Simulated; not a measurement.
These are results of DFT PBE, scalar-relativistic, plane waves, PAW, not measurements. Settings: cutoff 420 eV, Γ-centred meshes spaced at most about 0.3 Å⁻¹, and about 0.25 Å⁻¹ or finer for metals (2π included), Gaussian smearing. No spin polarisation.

Temperature and zero-point effects are left out.

Question: Order these relaxed structures of Sn2TeAs2 by energy, lowest first, with the energy over the lowest of them.
A.

Space group Amm2 (No. 38). a = 8.670 Å, b = 5.741 Å, c = 5.816 Å, α = 90.00°, β = 90.00°, γ = 90.00°
| atom | site | symmetry | x | y | z |
| --- | --- | --- | --- | --- | --- |
| Sn | 4c | .m. | 0.2000 | 0.5000 | 0.7467 |
| Te | 2b | mm2 | 0.5000 | 0.5000 | 0.5404 |
| As | 4c | .m. | 0.1415 | 0.5000 | 0.2484 |

B.

Space group P6/mmm (No. 191). a = 5.369 Å, b = 5.369 Å, c = 5.798 Å, α = 90.00°, β = 90.00°, γ = 120.00°
| atom | site | symmetry | x | y | z |
| --- | --- | --- | --- | --- | --- |
| Sn | 2c | -6m2 | 0.3333 | 0.6667 | 0.0000 |
| Te | 1a | 6/mmm | 0.0000 | 0.0000 | 0.0000 |
| As | 2d | -6m2 | 0.3333 | 0.6667 | 0.5000 |

C.

Space group P4/mmm (No. 123). a = 4.026 Å, b = 4.026 Å, c = 8.153 Å, α = 90.00°, β = 90.00°, γ = 90.00°
```json
{"atom": "Sn", "site": "2h", "symmetry": "4mm", "x": "0.5000", "y": "0.5000", "z": "0.7826"}
{"atom": "Te", "site": "1a", "symmetry": "4/mmm", "x": "0.0000", "y": "0.0000", "z": "0.0000"}
{"atom": "As", "site": "2e", "symmetry": "mmm.", "x": "0.5000", "y": "0.0000", "z": "0.5000"}
```

D.

Space group P4mm (No. 99). a = 4.192 Å, b = 4.192 Å, c = 7.795 Å, α = 90.00°, β = 90.00°, γ = 90.00°
```
atom  site  symmetry       x       y       z
  Sn    2c      2mm. 0.5000  0.0000  0.8731
  Te    1b       4mm  0.5000  0.5000  0.2039
  As    2c      2mm. 0.5000  0.0000  0.5013
```

E.

Space group P3m1 (No. 156). a = 4.091 Å, b = 4.091 Å, c = 9.175 Å, α = 90.00°, β = 90.00°, γ = 120.00°
| atom | site | symmetry | x | y | z |
| --- | --- | --- | --- | --- | --- |
| Sn | 1a | 3m. | 0.0000 | 0.0000 | 0.2001 |
| Sn | 1b | 3m. | 0.3333 | 0.6667 | 0.8228 |
| Te | 1a | 3m. | 0.0000 | 0.0000 | 0.6187 |
| As | 1b | 3m. | 0.3333 | 0.6667 | 0.3574 |
| As | 1c | 3m. | 0.6667 | 0.3333 | 0.0010 |

Answer: A (0 meV/atom), E (22 meV/atom), C (35 meV/atom), D (251 meV/atom), B (282 meV/atom). Counting As or Te atoms around Sn (for each partner element, those within 1.25 times its shortest distance or 1.15 times the sum of covalent radii, where it is the nearest in units of that sum or under 1.3; the shortest distance is added where it exceeds 1.18 times the sum of covalent radii): A has Sn 5; E has Sn 6; C has Sn 8 from 3.1 Å; D has Sn 3; B has Sn 5. A holds As–As pairs (shortest 2.45 Å) (bonds between like non-metal atoms; other contacts aren't counted). All come from invented guesses.

For metals, differences of a few meV/atom aren't resolved. No dispersion correction is applied, so the spacing and binding between layers, chains or molecules are poorly described (P3m1), and this can change margins and order among such cells. Spin–orbit coupling, which can matter for Te, is left out. Cells relaxed within their symmetry can be saddle points. Some candidate types were left out of the draw beforehand, so a known form may be missing.
